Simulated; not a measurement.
**FeS (zincblende): from the first guess to the electronic structure**

Aim: bring FeS (zincblende) to zero pressure, then compute its bands, density of states and charges. The cell was built by placing the elements on the sites of a structure type; the runs don't test whether it is the stable form.

Computed with an electronic-structure code (DFT PBEsol, scalar-relativistic, plane waves, PAW, unless a step's input says otherwise).

## 1. The starting structure

The structure is cubic, space group F-43m (No. 216). Conventional cell: a = 5.709 Å, b = 5.709 Å, c = 5.709 Å, α = 90.00°, β = 90.00°, γ = 90.00°. Fe (site symmetry -43m) has 4 S at 2.47 Å as nearest neighbours. S (site symmetry -43m) is surrounded by 4 Fe at 2.47 Å.

Coordinates:

```cif
data_structure
_symmetry_space_group_name_H-M 'P 1'
_symmetry_Int_Tables_number 1
_cell_length_a 4.0371
_cell_length_b 4.0371
_cell_length_c 4.0371
_cell_angle_alpha 60.000
_cell_angle_beta 60.000
_cell_angle_gamma 60.000
_cell_volume 46.53
loop_
_atom_site_label
_atom_site_type_symbol
_atom_site_fract_x
_atom_site_fract_y
_atom_site_fract_z
_atom_site_occupancy
Fe1 Fe 0.00000 0.00000 0.00000 1
S1 S 0.25000 0.25000 0.25000 1
```

Starting moments: Fe 4.00 μB.

## 2. The first run

Input file input.yaml:

```yaml
crystal:
  lattice:
    - [0.0, 2.854650671, 2.854650671]
    - [2.854650671, 0.0, 2.854650671]
    - [2.854650671, 2.854650671, 0.0]
  atoms:
    - { symbol: Fe, position: [0.0, 0.0, 0.0], spin: 4.0 }
    - { symbol: S, position: [0.25, 0.25, 0.25] }
basis:
  ecutwfc: 420
  ecutrho_ratio: 4
kpoints:
  mp_grid: { grid: [10, 10, 10] }
hamiltonian:
  xc: pbesol
scf:
  occupations: { method: gaussian, width: 0.05 }
output:
  forces: true
  stress: true
  eigenvalues: true
  populations: true
magnetization:
  spin_polarized: true
```

Started as:

```sh
> dft run input.yaml --threads 4 --pin off --max-ram 4096MiB --backend cpu --events-out ev --progress --plain --runs-dir out
```

What it wrote, cut to the lines that bear on the results:

```text
Warning: RAYON_NUM_THREADS=4 ignored (pool sized by the plan → 4); use --threads N
[...]
Pseudopotentials: kind: paw
Pseudopotential: Fe, paw, valence charge 16, recommended cutoff 420 eV (normal), Fe.paw
Pseudopotential: S, paw, valence charge 6, recommended cutoff 420 eV (normal), S.paw
Functional definition: PBEsol
[...]
Crystal: 2 atoms, lattice volume = 46.525 Å³
Basis set: ecut = 420 eV, 941 PW (Γ), exchange–correlation on 54×54×54 points (8 copies of the dense FFT grid, shifted against one another)
Bands: 17, of which v1, the nominal top of the filled ones, is band 11 counted from 1 (10 counted from 0)
Symmetry: 24 space group operations
Space group: F-43m (ITA 216), of the structure as read, at distance tolerance 3.6e-5 Å
Magnetic group: BNS 216.74 (UNI 1576), of the structure as read, at distance tolerance 3.6e-5 Å
k-points: 47 of 1000 (time reversal used)
[...]
Starting moments: Σ|m| = 4 μB on 1 of 2 sites
[...]
SCF iter   1: F=—  HF=-5333.215257 eV  |F-HF|=—  |Δ(HF+E_count)|=         —  Δρ=3.10e-2 (↑2.19e-2 ↓3.10e-2)  dr2=1.09e0  dr2_m=3.47e-2  M=3.933 μB ∫|m|=3.934 μB  β_m=0.30  ethr=3.10e-3  ⟨swp⟩=4.8  Hψ=7669  notcnv=0
[...]
spin=Collinear: Kerker preconditioning applied to the charge; magnetization (m = ρ↑ − ρ↓) channel mixes plain (no charge-response kernel on spin).
[...]
SCF iter  12: F=-5333.432664 eV  HF=-5333.432664 eV  |F-HF|=2.15e-9  |Δ(HF+E_count)|=   1.99e-8  Δρ=1.79e-6 (↑9.65e-7 ↓1.79e-6)  dr2=3.03e-9  dr2_m=9.53e-11  M=3.992 μB ∫|m|=3.997 μB  ethr=1.61e-10  ⟨swp⟩=4.5  Hψ=6200  notcnv=0
[...]
SCF converged after 12 iterations
Magnetization: 3.9920 μB (12.9960 up, 9.0040 down)
Absolute magnetization: 3.9970 μB (∫|ρ↑−ρ↓|, with the PAW one-centre terms)
Spin contamination: 0.0237 ħ² per cell (⟨S²⟩ above its minimum at these occupations)
Per-site moments (μB) at R_I (Å): [(3.4539950800926156, 1.019782500006721), (0.21428824348241104, 1.019782500006721)]
Free energy (F): -5333.432664 eV
[...]
E sigma→0 (E₀):  -5333.429936 eV
Entropy (-TS):   -0.005457 eV (-2.728 meV/atom)
Fermi energy:    5.981378 eV
[...]
--- Forces (eV/Å), atoms counted from 1 ---
  atom   1  Fe     0.00000000    -0.00000000     0.00000000
  atom   2  S     -0.00000000     0.00000000    -0.00000000
[...]
--- Stress (GPa, compression-positive) ---
      -12.084291       0.000000      -0.000000
        0.000000     -12.084291       0.000000
       -0.000000       0.000000     -12.084291
  P = ⅓ Tr σ = -12.0843 GPa (-120.843 kbar)
--- Band table (eV; the first three rows and the last of 94) ---
  k-point 0 ↑: bands = ["-83.3412", "-49.5113", "-49.5113", "-49.5113", "-7.2336", "1.4977", "1.4977", "1.4977", "2.7024", "2.7024", "6.0174", "6.0174", "6.0174", "7.1169", "12.0396", "12.0396", "12.0396"]
[...]
--- Löwdin populations: 2 sites ---
  site symbol       q [e]    m [muB]
     0     Fe     15.0506     3.5441
     1      S      6.7627     0.4309
  spilling = 0.008488 (of n_electrons = 22.000000)
```

Wall time 4.5 s (4 threads of an Arm CPU, shared host); peak memory 0.39 GiB.

This gives: volume 23.263 Å³/atom, pressure -12.08 GPa, no gap, moments in the atoms' spheres Fe 3.45; S 0.21 μB.

## 3. Stepping to 21.389 Å³/atom

Input file input.yaml:

```yaml
crystal:
  lattice:
    - [0.0, 2.7758359485, 2.7758359485]
    - [2.7758359485, 0.0, 2.7758359485]
    - [2.7758359485, 2.7758359485, 0.0]
  atoms:
    - { symbol: Fe, position: [0.0, 0.0, 0.0], spin: 3.8 }
    - { symbol: S, position: [0.25, 0.25, 0.25] }
basis:
  ecutwfc: 420
  ecutrho_ratio: 4
kpoints:
  mp_grid: { grid: [10, 10, 10] }
hamiltonian:
  xc: pbesol
scf:
  occupations: { method: gaussian, width: 0.05 }
output:
  forces: true
  stress: true
  eigenvalues: true
  populations: true
magnetization:
  spin_polarized: true
```

Started as:

```sh
> dft run input.yaml --threads 4 --pin off --max-ram 4096MiB --backend cpu --events-out ev --progress --plain --runs-dir out
```

What it wrote, cut to the lines that bear on the results:

```text
Warning: RAYON_NUM_THREADS=4 ignored (pool sized by the plan → 4); use --threads N
[...]
[... 4 set-up lines as earlier in the session ...]
[...]
Crystal: 2 atoms, lattice volume = 42.777 Å³
Basis set: ecut = 420 eV, 869 PW (Γ), exchange–correlation on 54×54×54 points (8 copies of the dense FFT grid, shifted against one another)
Bands: 17, of which v1, the nominal top of the filled ones, is band 11 counted from 1 (10 counted from 0)
[... 1 set-up line as earlier in the session ...]
Space group: F-43m (ITA 216), of the structure as read, at distance tolerance 3.5e-5 Å
Magnetic group: BNS 216.74 (UNI 1576), of the structure as read, at distance tolerance 3.5e-5 Å
k-points: 47 of 1000 (time reversal used)
[...]
Per-site moments (μB) at R_I (Å): [(3.333278943670722, 0.9916270848573676), (0.19226156551938164, 0.9916270848573676)]
Free energy (F): -5333.691171 eV
[...]
E sigma→0 (E₀):  -5333.688577 eV
Entropy (-TS):   -0.005187 eV (-2.593 meV/atom)
Fermi energy:    6.880863 eV
[...]
--- Forces (eV/Å), atoms counted from 1 ---
  atom   1  Fe     0.00000000    -0.00000000    -0.00000000
  atom   2  S     -0.00000000     0.00000000    -0.00000000
[...]
--- Stress (GPa, compression-positive) ---
       -9.881533       0.000000      -0.000000
       -0.000000      -9.881533       0.000000
       -0.000000       0.000000      -9.881533
  P = ⅓ Tr σ = -9.8815 GPa (-98.815 kbar)
--- Band table (eV; the first three rows and the last of 94) ---
  k-point 0 ↑: bands = ["-82.2791", "-48.4522", "-48.4522", "-48.4522", "-6.6882", "2.2593", "2.2593", "2.2593", "3.7051", "3.7051", "7.2354", "7.2354", "7.2354", "8.4175", "13.1259", "13.1259", "13.1259"]
[...]
--- Löwdin populations: 2 sites ---
  site symbol       q [e]    m [muB]
     0     Fe     15.0910     3.4334
     1      S      6.7072     0.4186
  spilling = 0.009175 (of n_electrons = 22.000000)
```

Run time: 4.1 s. Hardware: 4 threads of an Arm CPU, shared host; peak memory 0.38 GiB.

Result: volume 21.389 Å³/atom, pressure -9.88 GPa, metallic, moments in the atoms' spheres Fe 3.33; S 0.19 μB.

## 4. Volume 19.250 Å³/atom

Input file input.yaml:

```yaml
crystal:
  lattice:
    - [0.0, 2.6800401417, 2.6800401417]
    - [2.6800401417, 0.0, 2.6800401417]
    - [2.6800401417, 2.6800401417, 0.0]
  atoms:
    - { symbol: Fe, position: [0.0, 0.0, 0.0], spin: 3.67 }
    - { symbol: S, position: [0.25, 0.25, 0.25] }
basis:
  ecutwfc: 420
  ecutrho_ratio: 4
kpoints:
  mp_grid: { grid: [10, 10, 10] }
hamiltonian:
  xc: pbesol
scf:
  occupations: { method: gaussian, width: 0.05 }
output:
  forces: true
  stress: true
  eigenvalues: true
  populations: true
magnetization:
  spin_polarized: true
```

Started as:

```sh
> dft run input.yaml --threads 4 --pin off --max-ram 4096MiB --backend cpu --events-out ev --progress --plain --runs-dir out
```

What it wrote, cut to the lines that bear on the results:

```text
Warning: RAYON_NUM_THREADS=4 ignored (pool sized by the plan → 4); use --threads N
[...]
[... 4 set-up lines as earlier in the session ...]
[...]
Crystal: 2 atoms, lattice volume = 38.499 Å³
Basis set: ecut = 420 eV, 749 PW (Γ), exchange–correlation on 54×54×54 points (8 copies of the dense FFT grid, shifted against one another)
Bands: 17, of which v1, the nominal top of the filled ones, is band 11 counted from 1 (10 counted from 0)
[... 1 set-up line as earlier in the session ...]
Space group: F-43m (ITA 216), of the structure as read, at distance tolerance 3.4e-5 Å
Magnetic group: BNS 216.74 (UNI 1576), of the structure as read, at distance tolerance 3.4e-5 Å
k-points: 47 of 1000 (time reversal used)
[...]
Per-site moments (μB) at R_I (Å): [(3.014566127285853, 0.9574054239231267), (0.1305864102549442, 0.9574054239231267)]
Free energy (F): -5333.922042 eV
[...]
E sigma→0 (E₀):  -5333.919921 eV
Entropy (-TS):   -0.004240 eV (-2.120 meV/atom)
Fermi energy:    8.107429 eV
[...]
--- Forces (eV/Å), atoms counted from 1 ---
  atom   1  Fe     0.00000000     0.00000000     0.00000000
  atom   2  S     -0.00000000     0.00000000    -0.00000000
[...]
--- Stress (GPa, compression-positive) ---
       -7.114277      -0.000000      -0.000000
        0.000000      -7.114277       0.000000
       -0.000000       0.000000      -7.114277
  P = ⅓ Tr σ = -7.1143 GPa (-71.143 kbar)
--- Band table (eV; the first three rows and the last of 94) ---
  k-point 0 ↑: bands = ["-80.6765", "-46.8589", "-46.8589", "-46.8589", "-5.9569", "3.3504", "3.3504", "3.3504", "5.1975", "5.1975", "8.9860", "8.9860", "8.9860", "10.2130", "14.6260", "14.6260", "14.6260"]
[...]
--- Löwdin populations: 2 sites ---
  site symbol       q [e]    m [muB]
     0     Fe     15.1907     3.1260
     1      S      6.5824     0.3405
  spilling = 0.010312 (of n_electrons = 22.000000)
```

Wall time 3.7 s (4 threads of an Arm CPU, shared host); peak memory 0.37 GiB.

Read off: volume 19.250 Å³/atom, pressure -7.11 GPa, a metal on this mesh, moments in the atoms' spheres Fe 3.01; S 0.13 μB.

## 5. Volume 17.325 Å³/atom

Input file input.yaml:

```yaml
crystal:
  lattice:
    - [0.0, 2.5875503071, 2.5875503071]
    - [2.5875503071, 0.0, 2.5875503071]
    - [2.5875503071, 2.5875503071, 0.0]
  atoms:
    - { symbol: Fe, position: [0.0, 0.0, 0.0], spin: 3.32 }
    - { symbol: S, position: [0.25, 0.25, 0.25] }
basis:
  ecutwfc: 420
  ecutrho_ratio: 4
kpoints:
  mp_grid: { grid: [10, 10, 10] }
hamiltonian:
  xc: pbesol
scf:
  occupations: { method: gaussian, width: 0.05 }
output:
  forces: true
  stress: true
  eigenvalues: true
  populations: true
magnetization:
  spin_polarized: true
```

Started as:

```sh
> dft run input.yaml --threads 4 --pin off --max-ram 4096MiB --backend cpu --events-out ev --progress --plain --runs-dir out
```

What it wrote, cut to the lines that bear on the results:

```text
Warning: RAYON_NUM_THREADS=4 ignored (pool sized by the plan → 4); use --threads N
[...]
[... 4 set-up lines as earlier in the session ...]
[...]
Crystal: 2 atoms, lattice volume = 34.649 Å³
Basis set: ecut = 420 eV, 645 PW (Γ), exchange–correlation on 50×50×50 points (8 copies of the dense FFT grid, shifted against one another)
Bands: 17, of which v1, the nominal top of the filled ones, is band 11 counted from 1 (10 counted from 0)
[... 1 set-up line as earlier in the session ...]
Space group: F-43m (ITA 216), of the structure as read, at distance tolerance 3.3e-5 Å
Magnetic group: BNS 216.74 (UNI 1576), of the structure as read, at distance tolerance 3.3e-5 Å
k-points: 47 of 1000 (time reversal used)
[...]
Free energy (F): -5334.158114 eV
[...]
E sigma→0 (E₀):  -5334.157217 eV
Entropy (-TS):   -0.001793 eV (-0.897 meV/atom)
Fermi energy:    9.328844 eV
[...]
--- Forces (eV/Å), atoms counted from 1 ---
  atom   1  Fe    -0.00000000     0.00000000    -0.00000000
  atom   2  S     -0.00000000     0.00000000    -0.00000000
[...]
--- Stress (GPa, compression-positive) ---
      -17.662210      -0.000000       0.000000
       -0.000000     -17.662210      -0.000000
        0.000000      -0.000000     -17.662210
  P = ⅓ Tr σ = -17.6622 GPa (-176.622 kbar)
--- Band table (eV; the first three rows and the last of 94) ---
  k-point 0 ↑: bands = ["-77.4836", "-43.7041", "-43.7041", "-43.7041", "-5.2220", "4.9913", "4.9913", "4.9913", "8.1792", "8.1792", "11.5347", "11.5347", "11.5347", "12.2711", "16.4799", "16.4799", "16.4799"]
[...]
--- Löwdin populations: 2 sites ---
  site symbol       q [e]    m [muB]
     0     Fe     15.5728     0.6938
     1      S      6.1589    -0.0040
  spilling = 0.012196 (of n_electrons = 22.000000)
```

It took 13 s on 4 threads of an Arm CPU, shared host; peak memory 0.44 GiB.

This gives: volume 17.325 Å³/atom, pressure -17.66 GPa, a metal on this mesh, moments in the atoms' spheres Fe 0.67 μB.

## 6. Stepping to 16.458 Å³/atom

Input file input.yaml:

```yaml
crystal:
  lattice:
    - [0.0, 2.5436850481, 2.5436850481]
    - [2.5436850481, 0.0, 2.5436850481]
    - [2.5436850481, 2.5436850481, 0.0]
  atoms:
    - { symbol: Fe, position: [0.0, 0.0, 0.0], spin: 0.73 }
    - { symbol: S, position: [0.25, 0.25, 0.25] }
basis:
  ecutwfc: 420
  ecutrho_ratio: 4
kpoints:
  mp_grid: { grid: [10, 10, 10] }
hamiltonian:
  xc: pbesol
scf:
  occupations: { method: gaussian, width: 0.05 }
output:
  forces: true
  stress: true
  eigenvalues: true
  populations: true
magnetization:
  spin_polarized: true
```

Started as:

```sh
> dft run input.yaml --threads 4 --pin off --max-ram 4096MiB --backend cpu --events-out ev --progress --plain --runs-dir out
```

What it wrote, cut to the lines that bear on the results:

```text
Warning: RAYON_NUM_THREADS=4 ignored (pool sized by the plan → 4); use --threads N
[...]
[... 4 set-up lines as earlier in the session ...]
[...]
Crystal: 2 atoms, lattice volume = 32.917 Å³
Basis set: ecut = 420 eV, 645 PW (Γ), exchange–correlation on 50×50×50 points (8 copies of the dense FFT grid, shifted against one another)
Bands: 16, of which v1, the nominal top of the filled ones, is band 11 counted from 1 (10 counted from 0)
[... 1 set-up line as earlier in the session ...]
Space group: F-43m (ITA 216), of the structure as read, at distance tolerance 3.2e-5 Å
Magnetic group: BNS 216.74 (UNI 1576), of the structure as read, at distance tolerance 3.2e-5 Å
k-points: 47 of 1000 (time reversal used)
[...]
Per-site moments (μB) at R_I (Å): [(0.5997724839400398, 0.9086945467385121), (-0.01949364137759989, 0.9086945467385121)]
Free energy (F): -5334.332048 eV
[...]
E sigma→0 (E₀):  -5334.331461 eV
Entropy (-TS):   -0.001173 eV (-0.586 meV/atom)
Fermi energy:    10.102647 eV
[...]
--- Forces (eV/Å), atoms counted from 1 ---
  atom   1  Fe    -0.00000000     0.00000000     0.00000000
  atom   2  S      0.00000000     0.00000000    -0.00000000
[...]
--- Stress (GPa, compression-positive) ---
      -14.273090       0.000000       0.000000
       -0.000000     -14.273090      -0.000000
        0.000000      -0.000000     -14.273090
  P = ⅓ Tr σ = -14.2731 GPa (-142.731 kbar)
--- Band table (eV; the first three rows and the last of 94) ---
  k-point 0 ↑: bands = ["-76.7386", "-42.9637", "-42.9637", "-42.9637", "-4.7606", "5.5534", "5.5534", "5.5534", "8.8455", "8.8455", "12.5263", "12.5263", "12.5263", "13.2918", "17.3281", "17.3281"]
[...]
--- Löwdin populations: 2 sites ---
  site symbol       q [e]    m [muB]
     0     Fe     15.6087     0.6243
     1      S      6.1071     0.0058
  spilling = 0.012918 (of n_electrons = 22.000000)
```

Run time: 2.7 s. Hardware: 4 threads of an Arm CPU, shared host; peak memory 0.36 GiB.

Result: volume 16.458 Å³/atom, pressure -14.27 GPa, metallic, moments in the atoms' spheres Fe 0.60 μB.

## 7. Next volume: 14.813 Å³/atom

Input file input.yaml:

```yaml
crystal:
  lattice:
    - [0.0, 2.4559009117, 2.4559009117]
    - [2.4559009117, 0.0, 2.4559009117]
    - [2.4559009117, 2.4559009117, 0.0]
  atoms:
    - { symbol: Fe, position: [0.0, 0.0, 0.0], spin: 0.66 }
    - { symbol: S, position: [0.25, 0.25, 0.25] }
basis:
  ecutwfc: 420
  ecutrho_ratio: 4
kpoints:
  mp_grid: { grid: [10, 10, 10] }
hamiltonian:
  xc: pbesol
scf:
  occupations: { method: gaussian, width: 0.05 }
output:
  forces: true
  stress: true
  eigenvalues: true
  populations: true
magnetization:
  spin_polarized: true
```

Started as:

```sh
> dft run input.yaml --threads 4 --pin off --max-ram 4096MiB --backend cpu --events-out ev --progress --plain --runs-dir out
```

What it wrote, cut to the lines that bear on the results:

```text
Warning: RAYON_NUM_THREADS=4 ignored (pool sized by the plan → 4); use --threads N
[...]
[... 4 set-up lines as earlier in the session ...]
[...]
Crystal: 2 atoms, lattice volume = 29.625 Å³
Basis set: ecut = 420 eV, 561 PW (Γ), exchange–correlation on 48×48×48 points (8 copies of the dense FFT grid, shifted against one another)
Bands: 16, of which v1, the nominal top of the filled ones, is band 11 counted from 1 (10 counted from 0)
[... 1 set-up line as earlier in the session ...]
Space group: F-43m (ITA 216), of the structure as read, at distance tolerance 3.1e-5 Å
Magnetic group: BNS 216.74 (UNI 1576), of the structure as read, at distance tolerance 3.1e-5 Å
k-points: 47 of 1000 (time reversal used)
[...]
Per-site moments (μB) at R_I (Å): [(0.4332772534319685, 0.8773349387176949), (-0.008607554674725912, 0.8773349387176949)]
Free energy (F): -5334.525185 eV
[...]
E sigma→0 (E₀):  -5334.524082 eV
Entropy (-TS):   -0.002206 eV (-1.103 meV/atom)
Fermi energy:    11.805497 eV
[...]
--- Forces (eV/Å), atoms counted from 1 ---
  atom   1  Fe    -0.00000000     0.00000000     0.00000000
  atom   2  S      0.00000000     0.00000000     0.00000000
[...]
--- Stress (GPa, compression-positive) ---
       -3.361677      -0.000000       0.000000
        0.000000      -3.361677      -0.000000
        0.000000      -0.000000      -3.361677
  P = ⅓ Tr σ = -3.3617 GPa (-33.617 kbar)
--- Band table (eV; the first three rows and the last of 94) ---
  k-point 0 ↑: bands = ["-75.0886", "-41.3272", "-41.3272", "-41.3272", "-3.7306", "6.8048", "6.8048", "6.8048", "10.3141", "10.3141", "14.7311", "14.7311", "14.7311", "15.5491", "19.2130", "19.2130"]
[...]
--- Löwdin populations: 2 sites ---
  site symbol       q [e]    m [muB]
     0     Fe     15.6874     0.4500
     1      S      5.9946     0.0198
  spilling = 0.014454 (of n_electrons = 22.000000)
```

It took 2.5 s on 4 threads of an Arm CPU, shared host; peak memory 0.35 GiB.

This gives: volume 14.813 Å³/atom, pressure -3.36 GPa, no gap, moments in the atoms' spheres Fe 0.43 μB.

## 8. Next volume: 14.455 Å³/atom

Input file input.yaml:

```yaml
crystal:
  lattice:
    - [0.0, 2.4359636712, 2.4359636712]
    - [2.4359636712, 0.0, 2.4359636712]
    - [2.4359636712, 2.4359636712, 0.0]
  atoms:
    - { symbol: Fe, position: [0.0, 0.0, 0.0], spin: 0.48 }
    - { symbol: S, position: [0.25, 0.25, 0.25] }
basis:
  ecutwfc: 420
  ecutrho_ratio: 4
kpoints:
  mp_grid: { grid: [10, 10, 10] }
hamiltonian:
  xc: pbesol
scf:
  occupations: { method: gaussian, width: 0.05 }
output:
  forces: true
  stress: true
  eigenvalues: true
  populations: true
magnetization:
  spin_polarized: true
```

Started as:

```sh
> dft run input.yaml --threads 4 --pin off --max-ram 4096MiB --backend cpu --events-out ev --progress --plain --runs-dir out
```

What it wrote, cut to the lines that bear on the results:

```text
Warning: RAYON_NUM_THREADS=4 ignored (pool sized by the plan → 4); use --threads N
[...]
[... 4 set-up lines as earlier in the session ...]
[...]
Crystal: 2 atoms, lattice volume = 28.910 Å³
Basis set: ecut = 420 eV, 537 PW (Γ), exchange–correlation on 48×48×48 points (8 copies of the dense FFT grid, shifted against one another)
Bands: 16, of which v1, the nominal top of the filled ones, is band 11 counted from 1 (10 counted from 0)
[... 2 set-up lines as earlier in the session ...]
Magnetic group: BNS 216.74 (UNI 1576), of the structure as read, at distance tolerance 3.1e-5 Å
k-points: 47 of 1000 (time reversal used)
[...]
Free energy (F): -5334.533789 eV
[...]
E sigma→0 (E₀):  -5334.532290 eV
Entropy (-TS):   -0.002998 eV (-1.499 meV/atom)
Fermi energy:    12.171750 eV
[...]
--- Forces (eV/Å), atoms counted from 1 ---
  atom   1  Fe    -0.00000000     0.00000000    -0.00000000
  atom   2  S      0.00000000     0.00000000    -0.00000000
[...]
--- Stress (GPa, compression-positive) ---
       -0.480999       0.000000       0.000000
        0.000000      -0.480999      -0.000000
        0.000000      -0.000000      -0.480999
  P = ⅓ Tr σ = -0.4810 GPa (-4.810 kbar)
--- Band table (eV; the first three rows and the last of 94) ---
  k-point 0 ↑: bands = ["-74.4622", "-40.7101", "-40.7101", "-40.7101", "-3.4736", "7.2009", "7.2009", "7.2009", "10.7943", "10.7943", "15.4176", "15.4176", "15.4176", "16.1228", "19.7095", "19.7095"]
[...]
--- Löwdin populations: 2 sites ---
  site symbol       q [e]    m [muB]
     0     Fe     15.7127     0.0354
     1      S      5.9623     0.0024
  spilling = 0.014774 (of n_electrons = 22.000000)
```

It took 7.2 s on 4 threads of an Arm CPU, shared host; peak memory 0.35 GiB.

Result: volume 14.455 Å³/atom, pressure -0.48 GPa, no gap, no moment left.

(Part 1 of 2 ends here.)
